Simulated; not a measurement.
# YCuS2: how the settings move a single-point run

How sensitive is a single-point run of YCuS2 to its settings? A reference run comes first, then five runs with altered input. The cell is built on a prototype (ordering on rocksalt) and needn't be the phase found in nature.

Program: an electronic-structure code. Level of theory: reference: DFT, PBE, plane waves, PAW. These are calculated values, not measurements.

1 further run of the same task is left out (it didn't finish).

**1. The structure to begin with**

It takes space group P4/mmm (No. 123, tetragonal). The conventional cell has a = 3.830 Å, b = 3.830 Å, c = 5.310 Å, α = 90.00°, β = 90.00°, γ = 90.00°. Cu (site symmetry 4/mmm) has 6 S at 2.65 to 2.71 Å as nearest neighbours. S (site symmetry 4/mmm) is surrounded by 2 Cu at 2.65 Å and 4 Y at 2.71 Å. Around Y (site symmetry 4/mmm) lie 6 S at 2.65 to 2.71 Å. Around S (site symmetry 4/mmm) lie 2 Y at 2.65 Å and 4 Cu at 2.71 Å.

As a file:

```
CELL_PARAMETERS angstrom
3.82999 0.00000 0.00000
0.00000 3.82999 0.00000
0.00000 0.00000 5.30977
ATOMIC_POSITIONS crystal
Cu 0.00000 0.00000 0.00000
S 0.00000 0.00000 0.50000
Y 0.50000 0.50000 0.50000
S 0.50000 0.50000 0.00000
```

**2. Baseline**

The input, input.yaml:

```yaml
crystal:
  lattice:
    - [3.8299880174, 0.0, 0.0]
    - [0.0, 3.8299880174, 0.0]
    - [0.0, 0.0, 5.3097730361]
  atoms:
    - { symbol: Cu, position: [0.0, 0.0, 0.0] }
    - { symbol: S, position: [0.0, 0.0, 0.5] }
    - { symbol: "Y", position: [0.5, 0.5, 0.5] }
    - { symbol: S, position: [0.5, 0.5, 0.0] }
kpoints:
  mp_grid: { grid: [4, 4, 4] }
hamiltonian:
  xc: pbe
scf:
  occupations: { method: fermi_dirac, width: 0.02 }
  n_extra_bands: 5
output:
  forces: true
  stress: true
  eigenvalues: true
  write_density: true
  write_potential: true
  elf: true
  volumetric_format: npy
```

Started as:

```console
> dft run input.yaml --threads 4 --pin off --max-ram 3686MiB --backend cpu --events-out ev --progress --plain --runs-dir out
```

**3. Changing settings: pseudopotentials.kind nc**

Edit input.yaml of step 2 so:

```diff
@@ -14,2 +14,3 @@
   xc: pbe
+  pseudopotentials: { kind: nc }
 scf:
@@ -21,5 +22 @@
   eigenvalues: true
-  write_density: true
-  write_potential: true
-  elf: true
-  volumetric_format: npy
```

**4. Changing settings: symmetry.detect false**

Edit input.yaml of step 2 so:

```diff
@@ -10,2 +10,3 @@
     - { symbol: S, position: [0.5, 0.5, 0.0] }
+  symmetry: { detect: false }
 kpoints:
@@ -21,5 +22 @@
   eigenvalues: true
-  write_density: true
-  write_potential: true
-  elf: true
-  volumetric_format: npy
```

**5. Variant: occupations.method cold, occupations.width 0.05**

Edit input.yaml of step 2 so:

```diff
@@ -15,3 +15,3 @@
 scf:
-  occupations: { method: fermi_dirac, width: 0.02 }
+  occupations: { method: cold, width: 0.05 }
   n_extra_bands: 5
@@ -21,5 +21 @@
   eigenvalues: true
-  write_density: true
-  write_potential: true
-  elf: true
-  volumetric_format: npy
```

**6. Changing settings: dr2_threshold 1.0e-12**

Edit input.yaml of step 2 so:

```diff
@@ -17,2 +17,4 @@
   n_extra_bands: 5
+  convergence: { dr2_threshold: 1.0e-12 }
+  max_iter: 84
 output:
@@ -21,5 +23 @@
   eigenvalues: true
-  write_density: true
-  write_potential: true
-  elf: true
-  volumetric_format: npy
```

**7. Changing settings: mp_grid.grid [5, 5, 5]**

Edit input.yaml of step 2 so:

```diff
@@ -11,3 +11,3 @@
 kpoints:
-  mp_grid: { grid: [4, 4, 4] }
+  mp_grid: { grid: [5, 5, 5] }
 hamiltonian:
@@ -21,5 +21 @@
   eigenvalues: true
-  write_density: true
-  write_potential: true
-  elf: true
-  volumetric_format: npy
```

Before running it: what results should come out? Wanted: for each run, ending; energy change; pressure; gap; force.

**Answer**, as computed:

| run | ending | energy change | pressure (GPa) | gap (eV) | force (eV/Å) | cycles | time |
| --- | --- | --- | --- | --- | --- | --- | --- |
| reference | converged | 0 | 0.4 | 0.00 | 0.00 | 7 | 1.8 s |
| 1: pseudopotentials.kind nc | converged | not comparable | 0.4 | 0.00 | 0.00 | 12 | 6.2 s |
| 2: symmetry.detect false | converged | 0.0 meV/atom | 0.4 | 0.00 | 0.00 | 7 | 3.1 s |
| 3: occupations.method cold, occupations.width 0.05 | converged | +0.2 meV/atom (σ→0) | 0.4 | 0.00 | 0.00 | 7 | 1.4 s |
| 4: dr2_threshold 1.0e-12 | converged | 0.0 meV/atom | 0.4 | 0.00 | 0.00 | 12 | 1.8 s |
| 5: mp_grid.grid [5, 5, 5] | converged | +6.2 meV/atom | 0.6 | 0.00 | 0.00 | 8 | 1.5 s |

Times don't compare one to one where runs were asked for different outputs or read a saved state (see the inputs); cycles may leave out searches for a lower state.

Residual by cycle in the longest SCF loop of each run; runs are numbered as in the table. The quantity is the density residual dr2, in eV.

```
cycle  reference    run 1    run 2    run 3    run 4    run 5
    1    0.00277       18  0.00279  0.00252  0.00277     0.01
    2     5.9e-4     6.04   5.9e-4   7.1e-4   5.9e-4  0.00344
    3     2.0e-4    0.738   2.2e-4   1.4e-4   2.0e-4  0.00218
    4     2.1e-4    0.304   2.0e-4   3.5e-5   2.1e-4   2.1e-4
    5     4.5e-5    0.044   4.4e-5   1.3e-5   4.5e-5   7.7e-6
    6     1.5e-6   0.0119   1.5e-6   1.0e-6   1.5e-6   6.5e-7
    7     3.6e-8  0.00535   3.4e-8   9.2e-8   3.7e-8   2.3e-7
    8          -  0.00108        -        -   1.4e-9   5.2e-9
    9          -   1.2e-4        -        -  5.6e-10        -
   10          -   5.9e-7        -        -  6.6e-12        -
   11          -   3.6e-8        -        -  2.6e-12        -
   12          -   3.9e-9        -        -  8.4e-14        -
```

The pressure spans 0.4 to 0.6 GPa over the reference and the converged variants. Of the variants the dearest is «pseudopotentials.kind nc» (6.2 s), the cheapest «occupations.method cold, occupations.width 0.05» (1.4 s), on a shared host.

Run times: 6 of the runs behind this (inputs of 4 atoms) took 1.4 to 6.2 s of wall time each (median 1.8 s), on 4 threads of Arm Neoverse N1. For example: PBE single point, 1.8 s. The machines were shared with other jobs. The program was a development build.
